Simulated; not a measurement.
This trial cell of Si2Sb2Te was written down by chemical analogy (R-3m, No. 166). Its size is a guess.

```cif
data_structure
_symmetry_space_group_name_H-M 'P 1'
_symmetry_Int_Tables_number 1
_cell_length_a 9.2844
_cell_length_b 9.2844
_cell_length_c 9.2844
_cell_angle_alpha 24.564
_cell_angle_beta 24.564
_cell_angle_gamma 24.564
_cell_volume 121.61
loop_
_atom_site_label
_atom_site_type_symbol
_atom_site_fract_x
_atom_site_fract_y
_atom_site_fract_z
_atom_site_occupancy
Si1 Si 0.60000 0.60000 0.60000 1
Si2 Si 0.40000 0.40000 0.40000 1
Sb1 Sb 0.21200 0.21200 0.21200 1
Sb2 Sb 0.78800 0.78800 0.78800 1
Te1 Te 0.00000 0.00000 0.00000 1
```

The calculation used an electronic-structure code, DFT PBE, scalar-relativistic, plane waves, PAW. Cutoff 420 eV, Gaussian smearing, Γ-centred meshes. Cell and atoms relax first on a coarse mesh, the cell is then made exact in the group found at 0.06 to 0.08 Å, and last on a converged mesh; the steps can't lower the symmetry of their start. No spin polarisation.

A guess keeps its type if space group and coordination stay and the shape of the cell changes little (axis ratios within about 15 %, angles within 6°); the volume may change.

Question: Does this structure survive the relaxation?

Answer: It keeps its type. The symmetry stays R-3m (No. 166). The volume per atom stays near 24.4 Å³. The shortest distance goes from 2.72 Å (Si–Sb) to 2.73 Å (Si–Sb). The ratio c/a of the conventional cell changes by a factor of 0.92. Counting neighbours within 15 % of an atom's shortest distance, the start has Sb 3, Si 6, Te 6 and the end Sb 3, Si 6, Te 6.

The last run used a 12×12×12 mesh for its 5-atom cell and Gaussian smearing of 0.10 eV. These runs have no spin–orbit coupling, which can matter for Sb and Te. Symmetry constrained the relaxation, so the result can be a saddle point. Another cell of the same search, in Cmc2_1, lies 84 meV/atom lower, so this cell isn't the stable form at this level.

Timing: 3 of the runs behind this (PBE cell relaxation; inputs of 5 to 10 atoms) took 12 s to 4.4 min of wall time each, on one thread of Intel Xeon 6975P-C (Granite Rapids). Launch command: `dft run input.yaml --threads 1 --pin off --max-ram 2560MiB --backend cpu --events-out ev --progress --plain --runs-dir out`. The hosts were shared with other jobs. The program was a development build.
